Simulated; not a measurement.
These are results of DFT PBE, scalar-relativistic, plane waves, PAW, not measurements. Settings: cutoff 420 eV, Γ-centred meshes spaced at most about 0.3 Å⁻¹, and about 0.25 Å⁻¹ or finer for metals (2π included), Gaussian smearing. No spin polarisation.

Each guess is relaxed in cell and atoms at zero pressure, on a coarse mesh first where it starts far from rest and then on a converged one. The steps can't lower the symmetry of the start, but it can rise. Energies are static (0 K, no zero-point motion).

Two unrelaxed guesses for Al2BC3:

Guess 1.

```
CELL_PARAMETERS angstrom
3.95531 0.00000 0.00000
0.00000 3.95531 0.00000
0.00000 0.00000 5.63266
ATOMIC_POSITIONS crystal
Al 0.00000 0.50000 0.26791
Al 0.50000 0.00000 0.73209
B 0.00000 0.00000 0.50000
C 0.50000 0.50000 0.00000
C 0.00000 0.00000 0.00000
C 0.50000 0.50000 0.50000
```

Guess 2.

```
CELL_PARAMETERS angstrom
2.45311 1.41630 4.09187
-2.45311 1.41630 4.09187
0.00000 -2.83261 4.09187
ATOMIC_POSITIONS crystal
Al 0.12220 0.12220 0.12220
Al 0.87780 0.87780 0.87780
B 0.50000 0.50000 0.50000
C 0.00000 0.50000 0.50000
C 0.50000 0.00000 0.50000
C 0.50000 0.50000 0.00000
```

Task: Which guess leads to the lower structure, and by how much?

Result: Guess 1 ends lower, by 0.53 eV/atom. Guess 1: P-4m2 at 14.7 Å³/atom → P-4m2 at 9.0 Å³/atom; Guess 2: R-3m at 14.2 Å³/atom → R-3m at 9.3 Å³/atom. Counting C atoms around Al and B (those within 1.25 times the shortest such distance or 1.15 times the sum of covalent radii, 1.27 where that leaves under three; the shortest distance is added where it exceeds 1.18 times the sum of covalent radii), the end of guess 1 has Al 6, B 2 and the end of guess 2 has Al 3, B 6 from 1.9 Å. The end of guess 1 holds C–C chains (shortest 1.53 Å); in the end of guess 2 the shortest C–C distance is 2.47 Å. End of guess 1. Conventional cell: a = 4.204 Å, c = 3.066 Å. Around Al lie 4 C at 2.16 Å, 2 B at 2.34 Å and 2 C at 2.34 Å; B has 2 C at 1.53 Å and 4 Al at 2.34 Å; C on its first site has 2 C at 1.53 Å and 4 Al at 2.16 Å; 2 more sites not described. End of guess 2. Conventional cell: a = 4.934 Å, c = 7.905 Å. Al has 3 C at 2.00 Å; B is surrounded by 6 C at 1.94 Å; around C lie 2 B at 1.94 Å and 2 Al at 2.00 Å.

Ends held by symmetry can be saddle points. Neither end is the lowest form computed: that has space group P-6m2 (No. 187) and lies 0.72 eV/atom below the better end. Even the lowest of the cells shown lies +1.05 eV/atom against the elements. In P-4m2, R-3m an odd number of electrons in the primitive cell allows no gap without spin; a larger cell or a magnetic state could open one. Some structure types and database cells were kept out of the candidates from the start, so a known form may be missing.
